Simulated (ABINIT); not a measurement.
TiAs:

```xyz
2
Lattice="3.5863 0.0000 0.0000 0.0000 3.5863 0.0000 0.0000 0.0000 2.8093" Properties=species:S:1:pos:R:3 pbc="T T T"
Ti    0.0000    0.0000    0.0000
As    1.7932    1.7932    0.0000
```

The cell was built by a generator and needn't be a form met in nature.

| Property | Result |
| --- | --- |
| Program | ABINIT 10.8.3 (patched build) |
| Task | single point |
| Functional | PBE |
| Potentials or basis | JTH PAW PBE v2.0 |
| Cutoff | 408 eV |
| k mesh | 8 × 8 × 9 |
| Occupations | fermi-dirac, width 0.05 eV |
| Spin | no spin polarisation |

On this cell: pressure 5.1 GPa; largest force under 0.003 eV/Å; band gap on the k mesh none (metal or under the smearing width).

The same run follows on a disturbed copy (atoms moved at random, drawn with an rms of 0.05 Å):

```xyz
2
Lattice="3.5863 0.0000 0.0000 0.0000 3.5863 0.0000 0.0000 0.0000 2.8093" Properties=species:S:1:pos:R:3 pbc="T T T"
Ti    0.0243    0.0112    0.0052
As    1.7484    1.8002    0.0238
```

Question: What changes?

Answer: The energy (extrapolated to zero smearing) moves by +11.7 meV/atom; pressure 5.5 GPa; largest force 0.683 eV/Å; band gap on the k mesh none (metal or under the smearing width).

Forces on the atoms (eV/Å):
```
Ti  -0.681 -0.040 -0.033
As   0.681  0.040  0.033
```

Stress tensor (GPa, compression positive):
```
4.75 0.06 0.09
0.06 5.11 0.01
0.09 0.01 6.58
```

Run times: of two timed runs behind this (PBE single point; inputs of 2 atoms), the shorter needed 25 s of wall time and the longer 90 s, on one thread of Arm Neoverse V2. Launch command: `abinit run.abi > log 2>&1`. The hosts were shared, so the times are rough.
